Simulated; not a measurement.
Theory: DFT PBE, scalar-relativistic, plane waves, PAW. All cells share a 420 eV cutoff and Γ-centred k meshes spaced at most about 0.3 Å⁻¹ (about 0.25 or finer for metals, 2π included). No spin polarisation.

All energies are static (0 K, no zero-point motion).

Compare these two cells of MoW3, each relaxed at this level.

A.

Space group Fm-3m (No. 225). a = 6.356 Å, b = 6.356 Å, c = 6.356 Å, α = 90.00°, β = 90.00°, γ = 90.00°
| atom | site | symmetry | x | y | z |
| --- | --- | --- | --- | --- | --- |
| Mo | 4a | m-3m | 0.0000 | 0.0000 | 0.0000 |
| W | 8c | -43m | 0.2500 | 0.2500 | 0.7500 |
| W | 4b | m-3m | 0.5000 | 0.0000 | 0.0000 |

B.

Space group P4/nmm:1 (No. 129). a = 3.181 Å, b = 3.181 Å, c = 12.695 Å, α = 90.00°, β = 90.00°, γ = 90.00°
```json
{"atom": "Mo", "site": "2c", "symmetry": "4mm", "x": "0.5000", "y": "0.0000", "z": "0.0621"}
{"atom": "W", "site": "2c", "symmetry": "4mm", "x": "0.0000", "y": "0.5000", "z": "0.6880"}
{"atom": "W", "site": "2c", "symmetry": "4mm", "x": "0.5000", "y": "0.0000", "z": "0.8136"}
{"atom": "W", "site": "2c", "symmetry": "4mm", "x": "0.0000", "y": "0.5000", "z": "0.4374"}
```

**Question.** Which is lower in energy, and by how much?

**Answer.** A is lower, by 7 meV/atom. A has the BiF3 (D0_3) type, space group Fm-3m (No. 225), 16.0 Å³/atom and no gap on its mesh; B has Mo and W ordered on bcc sites, space group P4/nmm (No. 129), 16.1 Å³/atom and no gap. In A, Mo has 8 W at 2.75 Å and 6 W at 3.18 Å; W on a site of symmetry -43m is surrounded by 4 Mo at 2.75 Å, 4 W at 2.75 Å and 6 W at 3.18 Å; W on a site of symmetry m-3m is surrounded by 8 W at 2.75 Å and 6 Mo at 3.18 Å. In B, Mo is surrounded by 4 Mo at 2.75 Å, 4 W at 2.75 Å, 2 W at 3.15–3.17 Å and 4 Mo at 3.18 Å; around W on its first site lie 8 W at 2.76 Å, 1 Mo at 3.17 Å and 5 W at 3.18 Å; around W on its second site lie 4 Mo at 2.75 Å, 4 W at 2.76 Å, 1 Mo at 3.15 Å and 5 W at 3.18–3.19 Å; 1 more site not described. Both come from invented guesses.

The k mesh leaves some 4 meV/atom of noise in the energy of each metallic cell. Spin–orbit coupling, which can matter for W, is left out. Cells relaxed within their symmetry can be saddle points.
